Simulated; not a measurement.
# Calculated with an electronic-structure code: Mn$_{2}$GeO$_{4}$, relaxation

Run with:

```bash
dft run input.yaml --threads 2 --pin off --max-ram 4096MiB --backend cpu --events-out ev --progress --plain --runs-dir out
```

input.yaml:

```yaml
crystal:
  lattice:
    - [5.281913, 0.0, 0.0]
    - [-0.032061, -2.97711, 0.0]
    - [0.0, 0.0, 23.608026]
  atoms:
    - { symbol: Mn, position: [0.079695, 0.48403, 0.323962], spin: 4.5 }
    - { symbol: Mn, position: [0.95145, 0.456499, 0.078179], spin: 4.5 }
    - { symbol: Mn, position: [0.528051, 0.487958, 0.285082], spin: 4.5 }
    - { symbol: Mn, position: [0.403496, 0.511354, 0.1315], spin: 4.5 }
    - { symbol: Ge, position: [0.962055, 0.051535, 0.202148] }
    - { symbol: Ge, position: [0.460133, 0.93217, 0.013866] }
    - { symbol: O, position: [0.278142, 0.417748, 0.207436] }
    - { symbol: O, position: [0.807377, 0.511723, 0.183748] }
    - { symbol: O, position: [0.727464, 0.430004, 0.37338] }
    - { symbol: O, position: [0.251531, 0.436118, 0.023101] }
    - { symbol: O, position: [0.36493, 0.974886, 0.319475] }
    - { symbol: O, position: [0.627118, 0.021098, 0.078113] }
    - { symbol: O, position: [0.872727, 0.938207, 0.265085] }
    - { symbol: O, position: [0.159768, 0.99903, 0.122611] }
kpoints:
  mp_grid: { grid: [4, 6, 1], shift: [0.0, 0.0, 0.0] }
magnetization:
  spin_polarized: true
scf:
  occupations: { method: fermi_dirac }
  lower_state_search: "off"
hamiltonian:
  pseudopotentials: { kind: paw }
  xc: pbe
  hubbard:
    sites: [{ species: Mn, l: d, u_eff: 1.18 }]
    projectors: all-electron-ortho-atomic
basis:
  ecutwfc: 420
  fft_grid_basis: typed
relax:
  max_steps: 60
  f_tol: 0.03
output:
  forces: true
  stress: true
  eigenvalues: true
  bader: false
  populations: true
  elf: true
  write_potential: true
  volumetric_format: npy
  dos:
    e_range: [-12, 8]
    de: 0.05
    projected: { site_lists: { Ge: [Ge], Mn: [Mn], O: [O] } }
    method: { smearing: { sigma: 0.1, scheme: gaussian } }
  write_density: true
checkpoint:
  read: saved_state
```

Origin of the cell: a slab in vacuum, so it need not be a known compound.

The smearing width isn't typed, so it takes its default of 0.1 eV.

The saved state is a converged single point of the same cell. Its moments changed on the way.

Steps:

```
step  ΔF (meV/atom)  max force component (eV/Å)  SCF iterations  step was
   1            0.0                       7.969              27  accepted
   2         -193.3                       3.516              20  accepted
   3         -294.3                       2.215              20  accepted
   4         -332.3                       1.353              24  accepted
   5         -352.8                       0.600              15  accepted
   6         -371.2                       0.651              17  accepted
   7         -388.8                       1.296              15  accepted
   8         -401.8                       0.741              12  accepted
   9         -412.2                       0.466               7  accepted
  10         -420.2                       0.535               8  accepted
  11         -433.2                       0.468               8  accepted
  12         -445.0                       0.318              14  accepted
  13         -450.6                       0.418              17  accepted
  14         -450.6                       0.295              15  rejected
  15         -450.6                       0.418              25  accepted
  16         -450.6                       0.294              15  rejected
  17         -452.4                       0.171              21  accepted
  18         -452.9                       0.060              11  accepted
  19         -453.0                       0.046              14  accepted
  20         -453.0                       0.033              12  accepted
  21         -453.0                       0.008              11  accepted
```

Step 1, with forces in eV/Å:

```xyz
14
Lattice="5.282 0.000 0.000 -0.032 -2.977 0.000 0.000 0.000 23.608" Properties=species:S:1:pos:R:3:forces:R:3 pbc="T T T" step=1
Mn    0.405   -1.441    7.648   -1.482    0.181    1.199
Mn    5.011   -1.359    1.846   -0.788   -0.350   -0.291
Mn    2.773   -1.453    6.730    1.471    0.744    0.898
Mn    2.115   -1.522    3.104    1.958    0.086    0.398
Ge    5.080   -0.153    4.772    6.601    1.491   -5.165
Ge    2.400   -2.775    0.327    0.856   -0.365   -3.817
O     1.456   -1.244    4.897   -0.166    0.113    2.336
O     4.248   -1.523    4.338   -3.569   -2.406   -3.610
O     3.829   -1.280    8.815    0.955   -0.377   -2.216
O     1.315   -1.298    0.545   -1.503   -0.021    0.471
O     1.896   -2.902    7.542   -1.254   -0.450   -0.279
O     3.312   -0.063    1.844    1.165    0.226    2.234
O     4.580   -2.793    6.258   -2.076    0.547    7.969
O     0.812   -2.974    2.895   -2.166    0.582   -0.127
```

Step 4, with forces in eV/Å:

```xyz
14
Lattice="5.282 0.000 0.000 -0.032 -2.977 0.000 0.000 0.000 23.608" Properties=species:S:1:pos:R:3:forces:R:3 pbc="T T T" step=4
Mn    0.153   -1.451    7.695    0.226   -0.182   -0.146
Mn    5.036   -1.396    1.945   -0.028   -0.180   -0.521
Mn    2.745   -1.387    6.951   -0.018    0.129   -0.052
Mn    2.373   -1.455    3.275    0.390    0.047   -0.487
Ge    5.305   -0.039    4.747    1.353    0.675   -0.107
Ge    2.466   -2.915    0.102   -0.251   -0.067   -0.242
O     1.442   -1.305    5.219   -0.600   -0.249    0.025
O     4.341   -1.450    4.049   -0.725   -0.301    0.067
O     3.743   -1.370    8.388    0.045    0.034    0.357
O     1.297   -1.429    0.551   -0.061    0.088    0.176
O     1.597   -2.883    7.561   -0.340    0.071    0.275
O     3.489    0.057    1.777    0.124    0.046    0.040
O     4.378   -2.850    6.322   -0.256   -0.075    0.019
O     0.865   -2.910    2.980    0.141   -0.034    0.596
```

Step 6, with forces in eV/Å:

```xyz
14
Lattice="5.282 0.000 0.000 -0.032 -2.977 0.000 0.000 0.000 23.608" Properties=species:S:1:pos:R:3:forces:R:3 pbc="T T T" step=6
Mn    0.009   -1.637    7.660   -0.159   -0.371   -0.113
Mn    5.131   -1.438    1.926   -0.143    0.106   -0.220
Mn    2.625   -1.420    7.016    0.258    0.069    0.046
Mn    2.551   -1.398    3.127    0.088    0.029   -0.532
Ge    5.449    0.104    4.771   -0.651    0.061   -0.393
Ge    2.453   -2.893   -0.038    0.068   -0.001    0.193
O     1.305   -1.421    5.342    0.118    0.180    0.450
O     4.373   -1.335    4.005    0.300   -0.131    0.389
O     3.694   -1.374    8.448   -0.227    0.303   -0.236
O     1.334   -1.397    0.574    0.336    0.017   -0.069
O     1.324   -2.995    7.733    0.308   -0.515    0.048
O     3.647    0.086    1.601   -0.297   -0.067    0.065
O     4.280   -2.801    6.296   -0.043    0.363    0.271
O     1.054   -2.863    3.102    0.042   -0.045    0.102
```

Step 9, with forces in eV/Å:

```xyz
14
Lattice="5.282 0.000 0.000 -0.032 -2.977 0.000 0.000 0.000 23.608" Properties=species:S:1:pos:R:3:forces:R:3 pbc="T T T" step=9
Mn   -0.031   -2.034    7.740   -0.030   -0.329    0.247
Mn    5.243   -1.319    1.866   -0.092    0.008   -0.189
Mn    2.635   -1.460    7.019    0.023    0.426   -0.283
Mn    2.587   -1.322    2.833   -0.041   -0.037    0.086
Ge    5.307    0.180    4.743    0.135   -0.132    0.440
Ge    2.651   -2.793   -0.111    0.043    0.014    0.004
O     1.067   -1.434    5.557    0.027   -0.022   -0.290
O     4.298   -1.292    4.010    0.044    0.125   -0.083
O     3.798   -1.215    8.403    0.237    0.056   -0.076
O     1.597   -1.292    0.590   -0.075   -0.036    0.052
O     1.255   -3.482    7.930   -0.466    0.008    0.147
O     3.738    0.181    1.559   -0.048    0.020   -0.065
O     4.028   -2.676    6.282    0.112   -0.108   -0.027
O     1.058   -2.824    3.143    0.128    0.005    0.040
```

Step 11, with forces in eV/Å:

```xyz
14
Lattice="5.282 0.000 0.000 -0.032 -2.977 0.000 0.000 0.000 23.608" Properties=species:S:1:pos:R:3:forces:R:3 pbc="T T T" step=11
Mn   -0.119   -2.315    7.931   -0.468   -0.259    0.432
Mn    5.278   -1.261    1.827   -0.074    0.015   -0.003
Mn    2.633   -1.315    6.953   -0.191    0.173   -0.153
Mn    2.610   -1.308    2.814    0.015   -0.056    0.068
Ge    5.314    0.202    4.742    0.039   -0.081    0.414
Ge    2.692   -2.749   -0.141   -0.088    0.009    0.039
O     1.058   -1.420    5.571    0.066    0.264   -0.262
O     4.348   -1.259    3.963   -0.070   -0.004   -0.150
O     3.843   -1.088    8.357    0.334    0.046   -0.034
O     1.652   -1.254    0.608    0.017    0.005   -0.101
O     1.104   -3.791    8.088    0.234   -0.172   -0.202
O     3.801    0.248    1.480    0.017   -0.045    0.149
O     3.900   -2.661    6.213    0.136    0.029   -0.188
O     1.117   -2.811    3.158    0.035    0.078   -0.011
```

Step 15, with forces in eV/Å:

```xyz
14
Lattice="5.282 0.000 0.000 -0.032 -2.977 0.000 0.000 0.000 23.608" Properties=species:S:1:pos:R:3:forces:R:3 pbc="T T T" step=15
Mn   -0.097   -2.634    8.118   -0.418    0.062   -0.210
Mn    5.222   -1.259    1.840   -0.010   -0.004    0.011
Mn    2.670   -1.219    6.894    0.365    0.014   -0.279
Mn    2.588   -1.229    2.860    0.049    0.032    0.099
Ge    5.349    0.303    4.753   -0.170   -0.013    0.189
Ge    2.613   -2.745   -0.128   -0.092    0.005    0.032
O     1.140   -1.205    5.481    0.054   -0.004   -0.060
O     4.384   -1.179    3.932   -0.053   -0.034   -0.095
O     3.953   -1.143    8.338    0.136   -0.057    0.154
O     1.531   -1.247    0.536    0.018    0.020   -0.009
O     1.142   -4.119    8.104   -0.074   -0.056    0.159
O     3.677    0.223    1.544    0.127    0.073    0.029
O     3.932   -2.637    6.147    0.067   -0.028    0.095
O     1.126   -2.693    3.142    0.001   -0.008   -0.113
```

Step 18, with forces in eV/Å:

```xyz
14
Lattice="5.282 0.000 0.000 -0.032 -2.977 0.000 0.000 0.000 23.608" Properties=species:S:1:pos:R:3:forces:R:3 pbc="T T T" step=18
Mn   -0.134   -2.694    8.100   -0.030    0.006   -0.008
Mn    5.217   -1.208    1.849   -0.009    0.000   -0.023
Mn    2.695   -1.215    6.874   -0.007    0.000    0.059
Mn    2.585   -1.214    2.903   -0.005   -0.001   -0.024
Ge    5.359    0.292    4.754   -0.031   -0.005   -0.017
Ge    2.602   -2.689   -0.104    0.005    0.002   -0.028
O     1.195   -1.205    5.423    0.022    0.001   -0.014
O     4.378   -1.189    3.952   -0.024   -0.007   -0.008
O     3.929   -1.196    8.369   -0.001    0.005   -0.007
O     1.520   -1.190    0.542    0.000   -0.007    0.021
O     1.112   -4.190    8.060    0.020   -0.002   -0.010
O     3.685    0.287    1.563   -0.001    0.009    0.025
O     3.992   -2.679    6.174    0.047   -0.005   -0.025
O     1.096   -2.692    3.102    0.016    0.005    0.060
```

Step 21, with forces in eV/Å:

```xyz
14
Lattice="5.282 0.000 0.000 -0.032 -2.977 0.000 0.000 0.000 23.608" Properties=species:S:1:pos:R:3:forces:R:3 pbc="T T T" step=21
Mn   -0.138   -2.691    8.097    0.002    0.001   -0.001
Mn    5.214   -1.207    1.847    0.003    0.000    0.000
Mn    2.693   -1.216    6.877   -0.008    0.000   -0.006
Mn    2.583   -1.215    2.899    0.003   -0.002   -0.002
Ge    5.358    0.290    4.752    0.000    0.000    0.001
Ge    2.603   -2.687   -0.105    0.001    0.000   -0.004
O     1.199   -1.208    5.422    0.004    0.000   -0.002
O     4.376   -1.192    3.950    0.000    0.000    0.002
O     3.926   -1.194    8.369    0.004    0.000    0.005
O     1.523   -1.190    0.547    0.000    0.000    0.002
O     1.111   -4.188    8.058   -0.003    0.000    0.004
O     3.684    0.290    1.564   -0.003    0.000    0.001
O     3.999   -2.680    6.176    0.000   -0.001   -0.002
O     1.099   -2.694    3.109   -0.003    0.001    0.003
```

```yaml
Free_energy_lowered_by: 453.0 meV/atom
Final_pressure: -1.40 GPa
Relaxation_steps_listed: 21
Gap_on_the_mesh: none (metal)
Site_moments_at_the_end_small_spheres_which_read_low: Mn1 +3.2, Mn2 +3.9, Mn3 -3.3, Mn4 -4.0 μB
Total_moment: 0.10 μB
```

Caveats: a starting moment was lost; no dipole correction across the slab; stress and pressure are means over slab and vacuum; the SCF threshold is looser than advised for a stress; the exchange-correlation potential is rough where the density is thin; the given cell is far from equilibrium, with atoms too close or a volume far off; the k mesh is coarse if the cell is a metal; the magnetic state was chosen at the start cell and may not be the lowest after relaxing.

It ran for 680 s of wall time on 2 CPU thread(s) of a shared host, from a saved density.
